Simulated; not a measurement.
**Two states of FeClO**

```
CELL_PARAMETERS angstrom
7.20974 0.02160 0.01751
0.01080 3.54471 -0.00848
0.01484 -0.01438 6.17396
ATOMIC_POSITIONS crystal
Cl 0.00031 0.51061 0.64123
Cl 0.50153 0.49832 0.63200
Cl 0.24324 0.00997 0.36368
Cl 0.74328 0.99661 0.36651
O 0.00219 0.98911 0.99098
O 0.49899 0.99013 0.99590
O 0.25497 0.49296 0.99558
O 0.74867 0.49454 0.00543
Fe 0.00730 0.50334 0.18053
Fe 0.49786 0.50202 0.17675
Fe 0.24663 0.00753 0.81841
Fe 0.75798 0.00955 0.81790
```

Level: PBE, with U_eff = 4.55 eV on Fe d (all-electron-ortho-atomic projectors); 420 eV; 3×5×3 (shifted by 0, 0, 0.5 steps) mesh; fermi-dirac occupations (width 0.064 eV); the program, fixed geometry.

State A: Fe9 up, Fe10 up, Fe11 down, Fe12 down (collinear spin). State B: Fe9 down, Fe10 up, Fe11 down, Fe12 up (collinear spin).

Question: Which state is lower, and how do they differ?

Answer: State B is lower by 14.1 meV an atom at zero smearing.

```json
{"state": "A", "free energy (meV/atom)": "14.1", "largest moment in a small sphere (μB)": "3.83", "net moment (μB/cell)": "0.00", "gap on mesh (eV)": "0.88", "pressure (GPa)": "2.7", "largest force (eV/Å)": "1.52"}
{"state": "B", "free energy (meV/atom)": "0.0", "largest moment in a small sphere (μB)": "3.82", "net moment (μB/cell)": "0.00", "gap on mesh (eV)": "1.26", "pressure (GPa)": "2.2", "largest force (eV/Å)": "1.59"}
```

Origin: a cell with some sites substituted, so it need not be a known compound. Caveats: an odd or shifted mesh can miss the band edges, so this level's true gap may be smaller; atoms or cell far from equilibrium; gaps of Fe, Co and Ni magnets come out low on these datasets.

Time and hardware: of two timed runs behind this (inputs of 12 atoms), the shorter needed 83 s of wall time and the longer 89 s, on 2 threads (processor not recorded). The program was a development build.
